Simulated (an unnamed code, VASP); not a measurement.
# BC62: VASP beside the unnamed code, part 2 of 2

Aim: how closely do two programs agree when they are given the same cell, functional and k mesh? The cell is taken from a series of runs on this material, whose earlier steps may have relaxed, scaled, displaced or heated it; both programs get it as it stands.

VASP 6.6.1 and the unnamed code.

So far: Starting point; the unnamed code: single point, HSE06.

In doubt: a hybrid run on one k-point (step 2), which bears on gaps, levels and energies.

## (3) VASP: single point, HSE06

Level of this step: HSE06, spin-polarised from a ferromagnetic start; plane waves and PAW (C, B) (VASP).

The same cell, functional, mesh and smearing now go to VASP, with its own data sets.

Lines of VASP's logs that name or quote its potential files are left out.

The run reads the wave functions of an earlier VASP run, which isn't shown here.

The input, INCAR:

```
SYSTEM = BC62
PREC = Accurate
ENCUT = 520
EDIFF = 1E-06
NELM = 100
ISMEAR = -1
SIGMA = 0.01
LREAL = Auto
ALGO = Normal
LHFCALC = .TRUE.
AEXX = 0.25
GGA = PE
HFSCREEN = 0.208
LASPH = .TRUE.
NELECT = 252
NBANDS = 170
ISPIN = 2
MAGMOM = 0 -0 -0 -0 0 0 0 0.01 0.01 -0 -0 0.01 0 0 0 0.01 -0 -0 -0 0.02 0.02 0.27 0.02 -0 -0 0.01 -0 0 0 0 0.01 0.01 -0 -0 -0 0.02 0.27 0.02 0.02 -0 0.01 -0 -0 0 0 0 0.01 -0 -0.01 -0.01 -0 0.01 0.01 0.01 0 -0 -0 -0.01 0.27 0.02 0.02 0.02 -0.02
PRECFOCK = Fast
LORBIT = 11
LWAVE = .FALSE.
LCHARG = .FALSE.
ISIF = 2
NUPDOWN = 2
```

The input, POSCAR:

```
BC62
1.0
    7.0634587703      0.0000000000      0.0000000000
    0.0000000000      7.0634587703      0.0000000000
    0.0000000000      0.0000000000      7.0634587703
C B
62 1
Direct
    0.9996751650      0.9999801147      0.0007015863
    0.9989173978      0.2495491650      0.2495894494
    0.2492575483      0.9992149017      0.2496027276
    0.2507548905      0.2510436434      0.9992549572
    0.1248439586      0.1251349179      0.1246164503
    0.1228475477      0.3746930352      0.3728416623
    0.3744017670      0.1231487955      0.3728522442
    0.3749033499      0.3751951052      0.1262649907
    0.0002390992      0.0005279505      0.5004955839
    0.0011272304      0.2510527180      0.7496233926
    0.2507552811      0.0014209734      0.7496382358
    0.2514097922      0.2517114204      0.4917609497
    0.1264046950      0.1266965769      0.6243151921
    0.1264055200      0.3763624515      0.8739747645
    0.3760750055      0.1266919067      0.8739871810
    0.0002436218      0.5001838303      0.0001496491
    0.9978520328      0.7491289318      0.2515505932
    0.2473740672      0.5008468971      0.2497955461
    0.2492561025      0.7510838043      0.0014692396
    0.1228020493      0.6248025322      0.1248231984
    0.1228017086      0.8758550281      0.3758739722
    0.3618698116      0.6292914462      0.3714004785
    0.3738459350      0.8748831911      0.1258034871
    0.9989460281      0.4997901347      0.5008900629
    0.9989156222      0.7510903933      0.7511360695
    0.2514158569      0.5089238797      0.7489533056
    0.2473706814      0.7508910999      0.4998411763
    0.1228457313      0.6278406374      0.6259854051
    0.1248443383      0.8760665054      0.8755469711
    0.3743959631      0.6278319145      0.8775265734
    0.3749036627      0.8744177404      0.6254898139
    0.4999016356      0.0005285633      0.0001596883
    0.5005559391      0.2476644847      0.2497899946
    0.7488455211      0.9981431822      0.2515568737
    0.7507894019      0.2495525268      0.0014596987
    0.6245238026      0.1230893549      0.1248205047
    0.6290383845      0.3621365858      0.3713457285
    0.8755775110      0.1230859341      0.3758722949
    0.8745972128      0.3741385766      0.1257820782
    0.4994904097      0.9992530546      0.5009002495
    0.5086257095      0.2517296464      0.7489516931
    0.7507808360      0.9992191066      0.7511298101
    0.7506013080      0.2476654170      0.4998300792
    0.6275350344      0.1231597271      0.6259871124
    0.6275394081      0.3746998144      0.8775282284
    0.8757670213      0.1251425479      0.8755335376
    0.8741217641      0.3752032496      0.6254823779
    0.4994875339      0.4997837220      0.0014286427
    0.4973921461      0.7467618727      0.2539251701
    0.7464751024      0.4976843732      0.2539033087
    0.7488357436      0.7491303648      0.0025443114
    0.6229223653      0.6232195522      0.1282242662
    0.6229301149      0.8724596788      0.3774647185
    0.8721558108      0.6232248957      0.3774553173
    0.8737326706      0.8740241545      0.1266597760
    0.5005533191      0.7508978773      0.7530231560
    0.7506067079      0.5008537572      0.7530232777
    0.7464742731      0.7467749458      0.5030008612
    0.6290461501      0.6293462400      0.6385629674
    0.6245148346      0.8758636884      0.8775976211
    0.8755778840      0.6248118785      0.8776028092
    0.8745929449      0.8748978355      0.6265476236
    0.3762728763      0.3765913233      0.6240807537
```

The input, KPOINTS:

```
Automatic mesh
0
Gamma
1 1 1
0 0 0
```

The projector-augmented-wave data sets are C and B (PBE family, release 64).

Run with:

```bash
$ export OMP_NUM_THREADS=3
$ mpirun -np 1 vasp_gam
```

Numbers of over 12 decimals in the logs are rounded to 6 here.

Output:

```text
[banner, memory and clock lines left out]
running    1 mpi-ranks, on    1 nodes
[...]
Offloading initialized ...    1 GPUs detected
[...]
LDA part: xc-table for (Slater+PW92), standard interpolation
 found WAVECAR, reading the header
 POSCAR, INCAR and KPOINTS ok, starting setup
[...]
reading WAVECAR
 the WAVECAR file was read successfully
 initial charge from wavefunction
 entering main loop
       N       E                     dE             d eps       ncg     rms          rms(c)
DAV:   1    -0.640225087230E+03   -0.64023E+03   -0.82560E+00   712   0.766E+00    0.412E+00
DAV:   2    -0.640258047172E+03   -0.32960E-01   -0.15629E-01   800   0.905E-01    0.246E+00
DAV:   3    -0.640243022680E+03    0.15024E-01   -0.15885E-02   792   0.304E-01    0.135E+00
DAV:   4    -0.640238514368E+03    0.45083E-02   -0.44281E-03   784   0.166E-01    0.716E-01
[...]
DAV:   9    -0.640236756466E+03    0.87615E-05   -0.40683E-06   664   0.609E-03    0.345E-02
DAV:  10    -0.640236754299E+03    0.21671E-05   -0.12895E-06   448   0.365E-03    0.186E-02
DAV:  11    -0.640236754027E+03    0.27245E-06   -0.40913E-07   424   0.216E-03
   1 F= -.64023675E+03 E0= -.64023675E+03  d E =-.208834E-14  mag=     2.0000
```

Parts of OUTCAR (step 3):

```text
  FREE ENERGIE OF THE ION-ELECTRON SYSTEM (eV)
  ---------------------------------------------------
  free  energy   TOTEN  =      -640.2367540267 eV

  energy  without entropy=     -640.2367540267  energy(sigma->0) =     -640.23675403

 magnetization (x)
# of ion       s       p       d       tot
------------------------------------------
    1       -0.000   0.001   0.000   0.001
    2       -0.000  -0.001   0.000  -0.001
    3       -0.000  -0.001   0.000  -0.001
    4       -0.000  -0.001   0.000  -0.001
    5        0.000   0.002   0.000   0.002
    6        0.001   0.005   0.000   0.006
    7        0.001   0.005   0.000   0.006
    8        0.001   0.008   0.000   0.009
    9       -0.000   0.011   0.000   0.011
   10       -0.000  -0.001   0.000  -0.001
   11       -0.000  -0.001   0.000  -0.001
   12        0.001   0.012   0.000   0.013
   13       -0.000   0.001   0.000   0.001
[...]
--------------------------------------------------
tot          0.144   1.193   0.000   1.337

[... 1 further part left out ...]
```

The k-mesh is coarse for exact exchange; levels may shift by about 0.1 eV on a finer one.

## (4) Comparison

Known differences besides the potentials themselves: exact exchange at q = 0 is treated differently, which shows on coarse meshes; VASP keeps PBE cores, the unnamed code makes them for the functional; the cutoff is 420 eV in the unnamed code and 520 eV in VASP (PREC = Accurate, projectors in real space); VASP takes a coarser grid for exact exchange (PRECFOCK = Fast); site moments are counted in spheres of each program's own size. Total energies have different zeros and are not compared.

The two programs side by side:

```csv
quantity,unnamed code,VASP,difference
"total moment, fixed by the input (μB)",2.00,2.00,0.00
moment on C22 (μB),0.28,0.36,-0.09
moment on C37 (μB),0.28,0.36,-0.09
moment on C59 (μB),0.28,0.36,-0.09
```

Forces on 7 of the 63 atoms, those with the largest forces and the largest differences (eV/Å; atoms numbered as in POSCAR):

```csv
atom,"unnamed code x, y, z","VASP x, y, z"
C12,"-0.240, -0.241, 0.423","-0.239, -0.242, 0.429"
C22,"0.292, 0.440, -0.442","0.315, 0.425, -0.423"
C26,"-0.242, -0.424, 0.243","-0.247, -0.434, 0.243"
C27,"0.200, -0.270, 0.272","0.208, -0.270, 0.284"
C37,"0.438, 0.295, -0.437","0.422, 0.318, -0.419"
C41,"-0.425, -0.242, 0.244","-0.437, -0.247, 0.240"
C59,"0.438, 0.436, -0.298","0.424, 0.420, -0.318"
```

The forces differ by 6.2 meV/Å r.m.s., which is 3.9 % of the r.m.s. force of 0.157 eV/Å (both taken over all components). The cell carries a charge of -1 e against a uniform background, so its pressure also hangs on how the neutralising background is counted, and in a defect's cell a gap may be the spacing between its levels.

## (5) Outcome

```yaml
r_m_s_force_difference_single_point_hse06: 6.2 meV/Å
```

What this shows: The r.m.s. force difference is 6.2 meV/Å (single point, HSE06), within the 12 meV/Å picked in this series as the mark of a large difference. Such differences can come from data sets, numerical settings and the points named under the comparisons, not from the functional's error against experiment.

[Lines on the potential files, build, host, timing and source positions are cut from VASP's logs without a mark.]

[Logs are printed without paths, hosts, clocks, repeated set-up lines and the standing remarks that a program may print on its own settings, such as how far it seeks lower states.]

[Hosts, paths, dates, database ids (printed as entryN), source tags and the programs' standing remarks are cut or masked in the printed files.]

[VASP runs that did not converge can be left out without a line of their own.]
